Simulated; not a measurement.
# LaCuRhS, a known structure type with other elements, at an estimated volume

```
La Rh Cu S
1.0
     6.08724    0.00000    0.00000
     0.00000    7.28089    0.00000
    -0.61532    0.00000    6.97010
La Rh Cu S
4 4 4 4
Direct
  0.35383 0.03108 0.22166
  0.64617 0.53108 0.27834
  0.64617 0.96892 0.77834
  0.35383 0.46892 0.72166
  0.12498 0.39784 0.27801
  0.87502 0.89784 0.22199
  0.87502 0.60216 0.72199
  0.12498 0.10216 0.77801
  0.06688 0.66396 0.04289
  0.93312 0.16396 0.45711
  0.93312 0.33604 0.95711
  0.06688 0.83604 0.54289
  0.59187 0.27128 0.00154
  0.40813 0.77128 0.49846
  0.40813 0.72872 0.99846
  0.59187 0.22872 0.50154
```

Level: r2SCAN, no spin polarisation; 500 eV; 4×4×4 Γ-centred mesh; cold occupations (width 0.011 eV); the program, fixed geometry.

Q: Describe some of the short contacts.

A: Cu–S at 2.18 Å: least valence density 0.63 e/Å³ and ELF 0.34 there. Rh–Cu at 2.47 Å: least valence density 0.41 e/Å³ and ELF 0.24 there. La–S at 2.71 Å: least valence density 0.38 e/Å³ and ELF 0.27 there. Both are smooth PAW fields, read partly inside the augmentation spheres.

Q: Is it stable against the elements?

A: -0.58 eV an atom against the elements' usual phases (free molecules for gases, crystals otherwise, with no correction for O₂ or N₂), so it is bound against them; other compounds may still compete. Relaxing would lower it.

Q: What does the stress say?

A: The pressure is 7.2 GPa (compression positive), so with the atoms held at these fractions the cell would first expand; the forces are large, so a full relaxation may end otherwise. The principal stresses 4.5, 7.5, 9.7 GPa differ, so its shape would change too.

Q: Metal or insulator?

A: It is a metal, with about 14 states/eV a cell as the mean within 0.25 eV of the Fermi level, mostly Rh d (51 %) and Cu d (15 %).

Q: How is the charge shared?

A: Bader charges in e: La +1.65, Cu +0.11, Rh -0.63, S -1.13. In the mean La gives up most and S takes most.

Q: Where is the largest force?

A: The largest is on La3 (and as large on other atoms): 1.82 eV/Å, components (1.62, -0.80, 0.24). It makes 117° with the line to a nearest neighbour, S16 at 2.71 Å.

Origin: a known structure type with other elements, at an estimated volume, so it need not be a known compound. Caveats: many states at the Fermi level without spin polarisation, so a magnetic state may lie lower; atoms or cell far from equilibrium; f levels without a U or exact exchange are poorly placed.

Time and hardware: the run behind this (16 atoms in its input) took 5.1 min of wall time on one thread (processor not recorded). The program was a development build.
